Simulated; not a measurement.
# GdAg2 under several functionals and dispersion corrections (calculated)

Starting cell:

```xyz
3
Lattice="-1.8733 1.8733 4.6670 1.8733 -1.8733 4.6670 1.8733 1.8733 -4.6670" Properties=species:S:1:pos:R:3 pbc="T T T"
Gd    0.0000    0.0000    0.0000
Ag    0.0000    0.0000    3.0633
Ag    0.0000    0.0000    6.2707
```

Plane waves and PAW, scalar-relativistic (no spin–orbit coupling), 10×10×10 k-mesh. Spin-polarised, started with parallel moments of up to 7.8 μB. In the setting of the table the starting cell (space group I4/mmm) has 5.367 × 5.367 × 5.367 Å, angles 139.1 / 139.1 / 59.2°. Each functional was followed to zero pressure with shape and atoms relaxed, then fitted over four more volumes within ±4 % of it.

(1) What cell, stiffness and gap does each give?

Results:

(1) 
```json
{"functional": "LDA +U (Gd: 6.0 eV)", "V0 (Å³/atom)": "20.23", "cell": "5.231 × 5.231 × 5.231 Å, angles 139.1 / 139.1 / 59.2°", "B0 (GPa)": "94", "B′ from the pressures": "4.8", "gap on the mesh": "zero (metallic on this mesh)", "largest moment in an atom's sphere (μB)": "7.07", "cutoff (eV)": "420"}
{"functional": "r2SCAN + D4 +U (Gd: 4.0 eV)", "V0 (Å³/atom)": "21.53", "cell": "5.354 × 5.354 × 5.354 Å, angles 139.3 / 139.3 / 58.9°", "B0 (GPa)": "82", "B′ from the pressures": "4.7", "gap on the mesh": "zero (metallic on this mesh)", "largest moment in an atom's sphere (μB)": "7.15", "cutoff (eV)": "500"}
```

The volumes span 6.4 %, from LDA +U (Gd: 6.0 eV) to r2SCAN + D4 +U (Gd: 4.0 eV); the larger cell is the softer one (82 against 94 GPa). Of 4 runs of this kind 2 are left out: 2 are in doubt (a loose fit, a gap or moment that comes and goes along the fit, no cell at zero pressure, a state that may not be the lowest or a known fault).

Caveats: filled bands differ between k-points; not tested for a lower state; only parallel moments were run, and the real order may differ; state of the open shells carried from another run; the cell was built on a prototype listed for this compound, which may not be its ambient form.

Points behind the fit for LDA +U (Gd: 6.0 eV):

```
V (Å³/atom)  E − Emin (meV/atom)  P (GPa)
     19.423                10.20     4.23
     19.828                 2.45     1.99
     20.233                 0.00     0.00
     20.637                 2.31    -1.81
     21.042                 8.85    -3.38
```

Time and hardware: 15 of the runs behind this (inputs of 3 atoms) needed 3.2 to 94 s of wall time each (median 43 s), on 4 threads of Arm Neoverse V1. Launch command: `dft run input.yaml --threads 4 --pin off --max-ram 6144MiB --backend cpu --events-out ev --progress --plain --runs-dir out`. The hosts were shared, and the program was a development build.
